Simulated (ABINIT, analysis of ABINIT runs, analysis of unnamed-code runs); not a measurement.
# Local vibrational mode of the Al-H pair in Si (PBE) (ABINIT)

Subject: Al-H pair in Si. Wanted: its local vibrational mode, in one set-up (PBE, PseudoDojo 0.4.1 PBE, 32-site cell, PBE lattice, k: the single point 1/4 1/4 1/4). The model is a cell of 32 host atoms with Al put on another atom's site and H put in between. The frequencies come from force constants among the defect atom and its neighbours, with the masses of the isotopes named. Other potentials or another program check that the number doesn't hang on one set of files.

Measured beforehand: Si-H stretch, 1H: 2201 cm⁻¹, by IR absorption (quoted in “Local vibrational modes of impurities in silicon”, 2008, M.D. McCluskey, quoting earlier work (1987)). The calculation is set beside it at the end.

Main program and level: ABINIT 10.8.3; ABINIT plane-wave DFT, PBE, PseudoDojo 0.4.1 PBE potentials; relaxation of all atoms of a defect supercell.

## Step 1: Starting point

The cell holds 33 atoms: 31 Si, 1 Al and 1 H. Its edges and angles: a = 9.472 Å, b = 9.472 Å, c = 9.472 Å, α = 109.5°, β = 109.5°, γ = 109.5°. It derives from Si (space group Fd-3m). Nearest the centre at fractional (0.441, 0.500, 0.500): H33 at 0.56 Å, Al11 at 1.01 Å, Si23 at 2.07 Å, Si26 at 2.59 Å, Si27 at 2.60 Å, Si32 at 2.62 Å, Si7 at 3.43 Å, Si8 at 3.44 Å.

The host's primitive cell comes from a first run (ABINIT plane-wave DFT, PBE, PseudoDojo 0.4.1 PBE potentials; relaxation of cell and atoms of a defect-free cell): vectors of 3.867, 3.867 and 3.867 Å. That is 20.44 Å³ an atom, 2.1 % over the diffraction cell's volume. The supercell is built on it.

## Step 2: Relaxation, charge 0

Every later number rests on the structure around the defect, so the atoms are relaxed at the host's lattice first.

Input file run.abi:

```
# Al-H pair in Si
acell 3*1.0 Angstrom
rprim
    -5.468480328    5.468480328    5.468480328
     5.468480328   -5.468480328    5.468480328
     5.468480328    5.468480328   -5.468480328
natom 33
ntypat 3
znucl 14 13 1
typat 1 1 1 1 1 1 1 1 1 1 2 1 1 1 1 1 1 1 1 1 1 1 1 1 1 1 1 1 1 1 1 1 3
xred
     0.000110981   -0.001230823    0.501352901
    -0.001878058    0.247555894    0.248253162
     0.001085174    0.499447101    0.001792001
     0.001785178    0.749444272    0.749724584
     0.248126752    0.000148659    0.248389603
     0.247916003    0.250274909   -0.000750531
     0.248055284    0.497675390    0.748018339
     0.248617108    0.750050215    0.497914190
     0.498044680   -0.001706768   -0.000021826
     0.500214457    0.248592355    0.748056907
     0.546090651    0.497557314    0.498044911
     0.500297106    0.748104571    0.250295578
     0.750518863   -0.001062814    0.751469477
     0.751879290    0.249483168    0.499986650
     0.751433046    0.500133589    0.248852620
     0.751008996    0.748528067   -0.000709025
     0.002260637    0.000098839    0.251111996
     0.000893468    0.249145781   -0.001543212
     0.001583913    0.499343970    0.751269736
     0.000809321    0.749991073    0.502234018
     0.248821999    0.001158258   -0.000912035
     0.248938120    0.248105739    0.747581157
     0.223446689    0.499605209    0.501899755
     0.248901792    0.747725206    0.249879416
     0.501578926    0.001080790    0.749236959
     0.498498622    0.250692284    0.500781537
     0.501250372    0.499225902    0.251453341
     0.500881773    0.748385508    0.000186035
     0.748180826   -0.000337471    0.497880597
     0.752362331    0.250272054    0.250938258
     0.750800749    0.499112716    0.001570333
     0.750878545    0.752486004    0.751591044
     0.381744719    0.497470020    0.499198133
pseudos "Si.upf, Al.upf, H.upf"
ecut 32.4
kptopt 0
nkpt 1
kpt 0.25 0.25 0.25
nsym 1
chkprim 0
maxnsym 12000
nband 72
occopt 3
tsmear 0.01 eV
nstep 100
diemac 4.0
tolrff 0.02
ionmov 22
ntime 70
tolmxf 1.9e-04
paral_kgb 1
npband 4
npfft 1
np_spkpt 1
bandpp 18
wfoptalg 114
iomode 3
prtwf 0
prteig 0
prtebands 0
prtden 0
```

Command:

```sh
$ OMP_NUM_THREADS=1 mpirun -n 4 abinit run.abi > run.log
```

Numbers of over 12 decimals in the logs are rounded to 6 here.

Log:

```text
Symmetries : space group P1 (#  1); Bravais aP (primitive triclinic)
================================================================================
 Values of the parameters that define the memory need of the present run
     intxc =       0    ionmov =      22      iscf =       7    lmnmax =       6
     lnmax =       6     mgfft =      96  mpssoang =       3    mqgrid =    3745
     natom =      33  nloc_mem =       1    nspden =       1   nspinor =       1
    nsppol =       1      nsym =       1    n1xccc =    2501    ntypat =       3
    occopt =       3   xclevel =       2
-    mband =          72        mffmem =           1         mkmem =           1
       mpw =        9714          nfft =      884736          nkpt =           1
================================================================================
  Rough estimation (10% accuracy) of disk space for files :
_ WF disk file :     10.674 Mbytes ; DEN or POT disk file :      6.752 Mbytes.
================================================================================

--------------------------------------------------------------------------------
------------- Echo of variables that govern the present computation ------------
--------------------------------------------------------------------------------
-
- outvars: echo of selected default values
-   iomode0 =  0 , fftalg0 =312 , wfoptalg0 =  0
-
- outvars: echo of global parameters not present in the input file
-  max_nthreads =    1
-
 -outvars: echo values of preprocessed input variables --------
-          iomode           3
            acell      1.8897261259E+00  1.8897261259E+00  1.8897261259E+00 Bohr
              amu      2.80855000E+01  2.69815390E+01  1.00794000E+00
           bandpp          18
          chkprim           0
     densfor_pred           6
           diemac      4.00000000E+00
             ecut      3.24000000E+01 Hartree
-          fftalg         312
           ionmov          22
              ixc     -101130
              kpt      2.50000000E-01  2.50000000E-01  2.50000000E-01
           kptopt           0
          maxnsym    ***
            natom          33
            nband          72
            ngfft          96      96      96
             nkpt           1
-          npband           4
            nstep         100
             nsym           1
            ntime          70
           ntypat           3
              occ      2.000000  2.000000  2.000000  2.000000  2.000000  2.000000
                       2.000000  2.000000  2.000000  2.000000  2.000000  2.000000
                       2.000000  2.000000  2.000000  2.000000  2.000000  2.000000
                       2.000000  2.000000  2.000000  2.000000  2.000000  2.000000
                       2.000000  2.000000  2.000000  2.000000  2.000000  2.000000
                       2.000000  2.000000  2.000000  2.000000  2.000000  2.000000
                       2.000000  2.000000  2.000000  2.000000  2.000000  2.000000
                       2.000000  2.000000  2.000000  2.000000  2.000000  2.000000
                       2.000000  2.000000  2.000000  2.000000  2.000000  2.000000
                       2.000000  2.000000  2.000000  2.000000  2.000000  2.000000
                       2.000000  2.000000  2.000000  2.000000  0.000000  0.000000
                       0.000000  0.000000  0.000000  0.000000  0.000000  0.000000
           occopt           3
        optforces           1
           ortalg          -2
        paral_kgb           1
           prtden           0
        prtebands           0
           prteig           0
            prtwf           0
            rprim     -5.4684803280E+00  5.4684803280E+00  5.4684803280E+00
                       5.4684803280E+00 -5.4684803280E+00  5.4684803280E+00
                       5.4684803280E+00  5.4684803280E+00 -5.4684803280E+00
          spgroup           1
           tolmxf      1.90000000E-04
           tolrff      2.00000000E-02
           tsmear      3.67493222E-04 Hartree
            typat      1  1  1  1  1  1  1  1  1  1  2  1  1  1  1  1  1  1  1  1
                       1  1  1  1  1  1  1  1  1  1  1  1  3
         wfoptalg         114
           xangst      2.7343008477E+00  2.7489761053E+00 -2.7477623105E+00
                       2.7215921924E+00 -6.4571268865E-03 -1.4083119569E-02
                       2.7350819162E+00 -2.7154828718E+00  2.7273513772E+00
                       8.1884131866E+00  1.1295091433E-02  8.2293301173E-03
                       2.2503343398E-03  2.7143769810E+00 -6.2445670561E-04
                       8.7953670475E-03 -1.7003895066E-02  2.7284514659E+00
                       5.4555662109E+00  2.7254809327E+00 -1.2510051050E-02
                       5.4649110345E+00 -1.9243128390E-02  2.7383586570E+00
                      -2.7330003173E+00  2.7327616072E+00  2.7143334629E+00
                       2.7147439653E+00  5.4667249950E+00  4.1008407404E-03
                       2.4581451996E+00  2.9889523969E+00  2.9836195677E+00
                       2.7238666920E+00  1.3606196994E-02  5.4581235676E+00
                      -6.1356349280E-04  8.2194056676E+00 -1.1010391410E-02
                      -1.3176150233E-02  5.4815104698E+00  2.7417637430E+00
                      -1.3380480000E-02  2.7350717941E+00  5.4833218656E+00
[...]
xcart      5.1670797480E+00  5.1948119656E+00 -5.1925182258E+00
[...]
xred      1.1098100000E-04 -1.2308230000E-03  5.0135290100E-01
[...]
znucl       14.00000   13.00000    1.00000

================================================================================

 chkinp: Checking input parameters for consistency.

================================================================================
== DATASET  1 ==================================================================

iteration_state: {dtset: 1, }
dimensions: {natom: 33, nkpt: 1, mband: 72, nsppol: 1, nspinor: 1, nspden: 1, mpw: 9714, }
cutoff_energies: {ecut:  32.4, pawecutdg:  -1.0, }
electrons: {nelect:   1.28000000E+02, charge:   0.00000000E+00, occopt:   3.00000000E+00, tsmear:   3.67493222E-04, }
meta: {optdriver: 0, ionmov: 22, optcell: 0, iscf: 7, paral_kgb: 1, }

 Real(R)+Recip(G) space primitive vectors, cartesian coordinates (Bohr,Bohr^-1):
 R(1)=-10.3339301 10.3339301 10.3339301  G(1)=  0.0000000  0.0483843  0.0483843
 R(2)= 10.3339301-10.3339301 10.3339301  G(2)=  0.0483843  0.0000000  0.0483843
 R(3)= 10.3339301 10.3339301-10.3339301  G(3)=  0.0483843  0.0483843  0.0000000
 Unit cell volume ucvol=  4.4142462E+03 bohr^3
[...]
cartesian forces (hartree/bohr) at end:
[...]
frms,max,avg= 3.9451151E-05 1.7384750E-04  -3.319E-10  2.978E-10 -9.492E-10 h/b

 cartesian forces (eV/Angstrom) at end:
[...]
frms,max,avg= 2.0286598E-03 8.9395979E-03  -1.707E-08  1.532E-08 -4.881E-08 e/A
 length scales=  1.889726125908  1.889726125908  1.889726125908 bohr
              =  1.000000000000  1.000000000000  1.000000000000 angstroms
 Fermi (or HOMO) energy (hartree) =   0.16304   Average Vxc (hartree)=  -0.33762
 Eigenvalues (hartree) for nkpt=   1  k points:
 kpt#   1, nband= 72, wtk=  1.00000, kpt=  0.2500  0.2500  0.2500 (reduced coord)
  -0.25671   -0.25270   -0.25269   -0.24582   -0.19597   -0.18535   -0.18533   -0.18380
  -0.18379   -0.18326   -0.18325   -0.18323   -0.18315   -0.17927   -0.17924   -0.15813
  -0.09286   -0.08092   -0.08089   -0.08077   -0.07959   -0.07958   -0.07896   -0.07896
  -0.07888   -0.07109   -0.07108   -0.05958   -0.00039    0.01140    0.01140    0.01278
   0.01719    0.02274    0.02275    0.02423    0.02617    0.02661    0.02663    0.02758
   0.02760    0.03541    0.03747    0.03748    0.06843    0.07041    0.07043    0.07241
   0.07304    0.07307    0.07333    0.07598    0.07600    0.07746    0.08912    0.08913
   0.12265    0.12438    0.12439    0.12585    0.12589    0.12642    0.13978    0.13980
   0.19892    0.20553    0.20697    0.20699    0.20821    0.20945    0.20946    0.21355
      occupation numbers for kpt#   1
   2.00000    2.00000    2.00000    2.00000    2.00000    2.00000    2.00000    2.00000
   2.00000    2.00000    2.00000    2.00000    2.00000    2.00000    2.00000    2.00000
   2.00000    2.00000    2.00000    2.00000    2.00000    2.00000    2.00000    2.00000
   2.00000    2.00000    2.00000    2.00000    2.00000    2.00000    2.00000    2.00000
   2.00000    2.00000    2.00000    2.00000    2.00000    2.00000    2.00000    2.00000
   2.00000    2.00000    2.00000    2.00000    2.00000    2.00000    2.00000    2.00000
   2.00000    2.00000    2.00000    2.00000    2.00000    2.00000    2.00000    2.00000
   2.00000    2.00000    2.00000    2.00000    2.00000    2.00000    2.00000    2.00000
   0.00000    0.00000    0.00000    0.00000    0.00000    0.00000    0.00000    0.00000

iteration_state     : {dtset: 1, itime: 20, icycle: 1, }
comment             : Components of total free energy in Hartree
kinetic             :  4.92018264990725E+01
hartree             :  9.43641347517764E+00
xc                  : -4.93723840191485E+01
Ewald energy        : -1.31687336065634E+02
psp_core            :  8.52753033279228E+00
local_psp           : -3.81669104807140E+01
non_local_psp       :  1.81262102788900E+01
internal            : -1.33934649979564E+02
'-kT*entropy'       :  2.00523329917661E-15
total_energy        : -1.33934649979564E+02
total_energy_eV     : -3.64454749231420E+03
band_energy         : -3.63964977308170E+00

 rms coord change=  4.5137E-03   atom, delta coord (reduced):
[...]
26        0.002219758766     -0.015916681130     -0.001214058489
    27       -0.000682796684     -0.000140394069     -0.016314497968
    28        0.000896271235      0.003245801728     -0.000384178327
    29        0.004175629848     -0.002257786375      0.001892662522
    30       -0.006238651248     -0.002361187351     -0.002553598395
    31        0.001473095568      0.000134566360     -0.003631220849
    32        0.014391870410      0.010864871447      0.012215884190
    33       -0.010140045475      0.004519059823      0.005452664326

 Cartesian components of stress tensor (hartree/bohr^3)
  sigma(1 1)= -7.75996581E-05  sigma(3 2)= -5.04773087E-06
  sigma(2 2)= -7.68390645E-05  sigma(3 1)=  5.74886953E-06
  sigma(3 3)= -7.71971672E-05  sigma(2 1)=  5.48991995E-06

-Cartesian components of stress tensor (GPa)         [Pressure=  2.2717E+00 GPa]
- sigma(1 1)= -2.28306076E+00  sigma(3 2)= -1.48509369E-01
- sigma(2 2)= -2.26068333E+00  sigma(3 1)=  1.69137581E-01
- sigma(3 3)= -2.27121907E+00  sigma(2 1)=  1.61519021E-01

== END DATASET(S) ==============================================================
================================================================================

 -outvars: echo values of variables after computation  --------
-          iomode           3
            acell      1.8897261259E+00  1.8897261259E+00  1.8897261259E+00 Bohr
              amu      2.80855000E+01  2.69815390E+01  1.00794000E+00
           bandpp          18
          chkprim           0
     densfor_pred           6
           diemac      4.00000000E+00
             ecut      3.24000000E+01 Hartree
           etotal     -1.3393464998E+02
            fcart     -7.1662588618E-06 -2.9066959480E-05 -1.2700924294E-05
[...]
-          fftalg         312
           ionmov          22
              ixc     -101130
              kpt      2.50000000E-01  2.50000000E-01  2.50000000E-01
           kptopt           0
          maxnsym    ***
            natom          33
            nband          72
            ngfft          96      96      96
             nkpt           1
-          npband           4
            nstep         100
             nsym           1
            ntime          70
           ntypat           3
              occ      2.000000  2.000000  2.000000  2.000000  2.000000  2.000000
                       2.000000  2.000000  2.000000  2.000000  2.000000  2.000000
                       2.000000  2.000000  2.000000  2.000000  2.000000  2.000000
                       2.000000  2.000000  2.000000  2.000000  2.000000  2.000000
                       2.000000  2.000000  2.000000  2.000000  2.000000  2.000000
                       2.000000  2.000000  2.000000  2.000000  2.000000  2.000000
                       2.000000  2.000000  2.000000  2.000000  2.000000  2.000000
                       2.000000  2.000000  2.000000  2.000000  2.000000  2.000000
                       2.000000  2.000000  2.000000  2.000000  2.000000  2.000000
                       2.000000  2.000000  2.000000  2.000000  2.000000  2.000000
                       2.000000  2.000000  2.000000  2.000000  0.000000  0.000000
                       0.000000  0.000000  0.000000  0.000000  0.000000  0.000000
           occopt           3
        optforces           1
           ortalg          -2
        paral_kgb           1
           prtden           0
        prtebands           0
           prteig           0
            prtwf           0
            rprim     -5.4684803280E+00  5.4684803280E+00  5.4684803280E+00
[...]
spgroup           1
           strten     -7.7599658067E-05 -7.6839064505E-05 -7.7197167240E-05
[...]
tolmxf      1.90000000E-04
           tolrff      2.00000000E-02
           tsmear      3.67493222E-04 Hartree
            typat      1  1  1  1  1  1  1  1  1  1  2  1  1  1  1  1  1  1  1  1
                       1  1  1  1  1  1  1  1  1  1  1  1  3
         wfoptalg         114
           xangst      2.7266368734E+00  2.7384737990E+00 -2.7340627844E+00
[...]
xcart      5.1525969356E+00  5.1749654830E+00 -5.1666298736E+00
[...]
xred      4.0331264444E-04 -6.7897391712E-04  4.9969190201E-01
[...]
5.0071838077E-01  2.3477560287E-01  4.9956747851E-01
                       5.0056757532E-01  4.9908550793E-01  2.3513884303E-01
                       5.0177804424E-01  7.5163130973E-01 -1.9814332730E-04
                       7.5235645585E-01 -2.5952573755E-03  4.9977325952E-01
                       7.4612367975E-01  2.4791086665E-01  2.4838465960E-01
                       7.5227384457E-01  4.9924728236E-01 -2.0608878491E-03
                       7.6527041541E-01  7.6335087545E-01  7.6380692819E-01
                       3.7160467353E-01  5.0198907982E-01  5.0465079733E-01
            znucl       14.00000   13.00000    1.00000

================================================================================
[key lines of the parts left out:]
pressure_GPa:   2.2717E+00
Total energy (etotal) [Ha]= -1.33934649979564E+02
```

The job ended after 22 min (4 MPI ranks of Arm Neoverse V1, shared host; peak memory 2 GiB; 87 min of CPU time).

Relaxation path:

| step | energy less that of the first step (eV) |
| --- | --- |
| 0 | 0.0000 |
| 1 | -0.2533 |
| 2 | -0.5409 |
| 3 | -0.6082 |
| 4 | -0.6252 |
| 5 | -0.6338 |
| 6 | -0.6421 |
| 7 | -0.6471 |
| 8 | -0.6488 |
| 9 | -0.6525 |
| 10 | -0.6530 |
| 11 | -0.6532 |
| 12 | -0.6534 |
| 13 | -0.6534 |
| 14 | -0.6535 |
| 15 | -0.6536 |
| 16 | -0.6537 |
| 17 | -0.6537 |
| 18 | -0.6537 |
| 19 | -0.6538 |

The atoms that moved most (Å):

| atom | dx | dy | dz | length |
| --- | --- | --- | --- | --- |
| Si26 | -0.106 | 0.093 | -0.068 | 0.156 |
| Si27 | -0.086 | -0.092 | 0.085 | 0.152 |
| H33 | 0.110 | -0.050 | -0.061 | 0.135 |
| Si32 | 0.048 | 0.086 | 0.071 | 0.121 |
| Si23 | 0.058 | -0.080 | -0.061 | 0.116 |
| Si7 | 0.064 | 0.032 | -0.046 | 0.085 |
| Si8 | 0.052 | -0.032 | 0.015 | 0.063 |
| Si2 | -0.017 | -0.042 | -0.041 | 0.061 |

Final coordinates:

```xyz
33
Lattice="-5.4685 5.4685 5.4685 5.4685 -5.4685 5.4685 5.4685 5.4685 -5.4685" Properties=species:S:1:pos:R:3 pbc="T T T"
Si    2.7266    2.7385   -2.7341
Si    2.7043   -0.0487   -0.0547
Si    2.7276   -2.7282    2.7318
Si    8.2144    0.0383    0.0324
Si   -0.0316    2.7455   -0.0159
Si   -0.0323   -0.0111    2.7402
Si    5.5194    2.7578   -0.0586
Si    5.5170   -0.0514    2.7537
Si   -2.7424    2.7402    2.7350
Si    2.7198    5.4954   -0.0146
Al    2.4583    3.0028    2.9989
Si    2.7199   -0.0097    5.4907
Si    0.0059    8.2145    0.0212
Si   -0.0396    5.5048    2.7136
Si   -0.0388    2.7190    5.4989
Si    0.0055    0.0262    8.2089
Si    1.3626    1.3922   -1.3743
Si    1.3630   -1.3681    1.3867
Si    6.8548    1.3630   -1.3951
Si    6.8534   -1.3878    1.3576
Si   -1.3757    1.3938    1.3885
Si    4.0730    4.1001   -1.3723
Si    4.3129    1.1547    1.1483
Si    4.0728   -1.3675    4.0957
Si    1.3653    6.8605   -1.3722
Si    1.2776    4.1862    1.2902
Si    1.2777    1.2940    4.1807
Si    1.3652   -1.3674    6.8553
Si   -1.3954    6.8614    1.3671
Si   -1.3662    4.0828    4.0776
Si   -1.3949    1.3724    6.8552
Si    4.1664    4.1874    4.1824
H     3.4727    2.0467    2.0176
```

Neighbours of the ideal centre at the end:

| atom | distance (Å) |
| --- | --- |
| H33 | 0.683 |
| Al11 | 1.022 |
| Si23 | 2.184 |
| Si32 | 2.740 |
| Si27 | 2.745 |
| Si26 | 2.750 |
| Si8 | 3.501 |
| Si2 | 3.505 |
| Si7 | 3.508 |

Neighbours of the added atoms: H33: Si23 1.50, Al11 1.70, Si7 3.00 Å.

(Part 1 of 2 ends here.)

[Logs are printed without paths, hosts, clocks, repeated set-up lines and the standing remarks that a program may print on its own settings, such as how far it seeks lower states.]

[Hosts, paths, dates, database ids (printed as entryN), source tags and the programs' standing remarks are cut or masked in the printed files.]

[For some hosts the program warned that the k-mesh of the response run may be too coarse for force constants and the static dielectric constant; such warnings are not shown here.]
